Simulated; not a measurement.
## SnS2 (CdI2-type structure)

Method: r²SCAN, scalar-relativistic; no spin polarisation; PAW, 500 eV, 8×8×4 k-mesh, Gaussian smearing of 0.05 eV; PAW files: the program's generated set soft_2.

```yaml
crystal:
  lattice:
    - [3.67348, 0.00000, 0.00000]
    - [-1.83674, 3.18133, 0.00000]
    - [0.00000, 0.00000, 6.27511]
  atoms:
    - { symbol: Sn, position: [0.00000, 0.00000, 0.00000] }
    - { symbol: S, position: [0.33333, 0.66667, 0.23296] }
    - { symbol: S, position: [0.66667, 0.33333, 0.76704] }
```

The compound is reported in the structure type of the start.

The cell has space group P-3m1 (read at 0.01 Å). In it the stress is 0.00, 0.00, 0.00, 0.00, 0.00, 0.00 GPa and the largest force component 0.000 eV/Å. Each change below starts from this cell, without further relaxation. Stress is in GPa, positive in compression, in the order xx, yy, zz, yz, xz, xy; energies are counted from the cell above.

Q: One atom was moved along a Cartesian axis, and these forces appeared. Which atom, and about how far?
```
atom  Fx (eV/Å)      Fy      Fz
 Sn1      0.000   0.471   0.102
  S2      0.000   0.081   0.004
  S3      0.000  -0.552  -0.107
```

A: Atom 3 (S) is moved by 0.12 Å along y; the energy changes by 31.8 meV per cell.

Q: What stress follows from an engineering strain of 2 % in zz, atoms carried along?

A: -0.88, -0.88, -2.19, 0.00, 0.00, 0.00 GPa; the energy changes by 10.1 meV per cell. The gap on the mesh goes from 1.93 eV to 1.80 eV.
| atom | Fx (eV/Å) | Fy | Fz |
| --- | --- | --- | --- |
| Sn1 | 0.000 | 0.000 | 0.000 |
| S2 | 0.000 | 0.000 | -0.319 |
| S3 | 0.000 | 0.000 | 0.319 |
The change of the stress over the strain gives a clamped-atom stiffness of about 109 GPa for this component, a secant value that lies under the elastic constant in tension and over it in compression, by several per cent for each per cent of strain.
In a harmonic crystal the energy would rise by V(½Cε² − σ₀ε), with σ₀ the stress of the unstrained cell, = 10.0 meV, which matches.

Q: All atoms and the cell are disturbed at random:
```xyz
3
Lattice="3.6552 -0.0152 -0.0456 -1.8407 3.2135 0.0486 -0.0779 0.0508 6.3161" Properties=species:S:1:pos:R:3 pbc="T T T"
Sn    0.0088   -0.0174   -0.0158
S    -0.0226    2.1667    1.4826
S     1.7504    1.0999    4.8522
```
Give the energy change, the stress and the forces.

A: 18.2 meV per cell; stress 0.54, -0.56, 0.25, -0.91, 0.82, 0.34 GPa. The gap on the mesh goes from 1.93 eV to 1.83 eV.
| atom | Fx (eV/Å) | Fy | Fz |
| --- | --- | --- | --- |
| Sn1 | -0.095 | 0.124 | 0.391 |
| S2 | 0.171 | -0.202 | -0.136 |
| S3 | -0.076 | 0.078 | -0.255 |

Semilocal functionals underestimate band gaps, commonly by a third or more. The structure is built of weakly bound layers, and this functional has no dispersion term, so their spacing and all that hangs on it (volume, the soft elastic constants, low modes, dielectric constants) are poorly given.

The stiffness of 109 GPa along the stacking axis mostly reflects the Sn-S bonds, not the contact between layers. Carrying the atoms along stretches each S-Sn-S sandwich as much as the gap between sandwiches, and the resulting forces of 0.319 eV/Å pull both sulfur planes back towards tin. If the atoms were free to relax, the sandwiches would shrink back and the gap would take up most of the strain, so the relaxed constant should be much lower.

The single displacement shows the same bonding: tin takes most of the reaction force, the other sulfur little. The z forces there are anharmonic, since the threefold axis forbids a linear coupling between in-plane displacement and axial force.

The narrower band gap under axial strain fits a conduction-band edge of antibonding Sn 5s-S 3p character, which drops as the bonds lengthen. Altered interlayer S-S overlap may contribute too, and the strained cell alone can't separate the two.

Run times: 4 timed runs behind this (r2SCAN single point; inputs of 3 atoms) took 1 to 8.8 s of wall time each, on 4 threads of Intel Xeon 6975P-C (Granite Rapids). Launch command: `dft run input.yaml --threads 4 --pin off --max-ram 7168MiB --backend cpu --events-out ev --progress --plain --runs-dir out`. The hosts were shared, so the times are rough. The program was a development build.
